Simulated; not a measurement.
Runs of the program on SnS. Symmetry: Cmmm, No. 65, orthorhombic system. Conventional cell: a = 4.570 Å, b = 5.519 Å, c = 3.614 Å, α = 90.00°, β = 90.00°, γ = 90.00°. Sn (site symmetry mmm) is surrounded by 8 S at 2.91 to 3.30 Å. S (site symmetry mmm) is surrounded by 8 Sn at 2.91 to 3.30 Å. The cell was built by a generator and needn't be a form met in nature.

```tsv
share of exact exchange	gap on the mesh (eV)	pressure (GPa)
0.15	none	-0.9
0.25	none	-1.6
0.3	none	(a)
0.2	none	(b)
0.1	none	-0.5
0.05	none	-0.2
```

Alike in all rows: task single point; level HSE06 form with a typed share of exact exchange; potentials or basis built-in PAW; no spin polarisation; cell as given; k mesh 4 × 4 × 4; cutoff (eV) 420; smearing fermi-dirac 0.05 eV; the mesh is coarse, so values aren't converged.

Question: Estimate the missing entries.

Answer: (a) -1.9; (b) -1.2.

Caveats: all runs use coarse meshes; the PAW data sets come from PBE, with cores solved anew for the run's functional, which leaves a small shift of forces and pressure; the thresholds are loose for stress.

A k mesh can miss the band edges, and the runs leave out spin-orbit coupling on Sn.

A gap of «none» marks a metal or a gap under the smearing width.

Cost: 6 timed runs behind this (inputs of 2 atoms) needed 19 to 21 s of wall time each (median 20 s), on 2 threads of Intel Xeon Platinum 8259CL (Skylake/Cascade Lake). Launch command: `dft run input.yaml --threads 2 --pin off --max-ram 5632MiB --backend cpu --events-out ev --progress --plain --runs-dir out`. The hosts were shared with other jobs. The program was a development build.
